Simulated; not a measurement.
The calculation used DFT PBE, scalar-relativistic, plane waves, PAW. Several structures of HfGe3 were relaxed, and the powder pattern of one of them was computed from 10° to 70° in 2θ (λ = 1.5406 Å; lines under 1 % are left out).

Cu Kα1 powder pattern (kinematic, no thermal factors).
2θ (°) (relative intensity): 17.81 (9), 24.70 (21), 31.11 (9), 34.34 (34), 36.08 (22), 38.95 (3), 40.12 (100), 47.01 (6), 50.66 (17), 51.62 (8), 55.35 (2), 55.96 (3), 64.87 (16), 65.42 (24), 66.79 (2)

Task: Which structure gives it?
A.

Space group Pm-3m (No. 221). a = 4.192 Å, b = 4.192 Å, c = 4.192 Å, α = 90.00°, β = 90.00°, γ = 90.00°
```
atom  site  symmetry       x       y       z
  Hf    1a      m-3m  0.0000  0.0000  0.0000
  Ge    3c    4/mm.m  0.0000  0.5000  0.5000
```

B.

Space group P6_3/mmc (No. 194). a = 5.745 Å, b = 5.745 Å, c = 5.218 Å, α = 90.00°, β = 90.00°, γ = 120.00°
| atom | site | symmetry | x | y | z |
| --- | --- | --- | --- | --- | --- |
| Hf | 2c | -6m2 | 0.3333 | 0.6667 | 0.2500 |
| Ge | 6h | mm2 | 0.8301 | 0.6602 | 0.2500 |

C.

Space group Fm-3m (No. 225). a = 6.781 Å, b = 6.781 Å, c = 6.781 Å, α = 90.00°, β = 90.00°, γ = 90.00°
```csv
atom,site,symmetry,x,y,z
Hf,4b,m-3m,0.5000,0.0000,0.0000
Ge,4a,m-3m,0.0000,0.0000,0.0000
Ge,8c,-43m,0.2500,0.7500,0.7500
```

Result: B. Its strongest line, at 2θ = 40.12°, has d = λ/(2 sin θ) = 2.245 Å and is the (2 0 1) reflection of the conventional P6_3/mmc cell with a = 5.745 Å, c = 5.218 Å. The others have their strongest lines at 37.1° (A); 37.5° (C).

The cells needn't be stable.
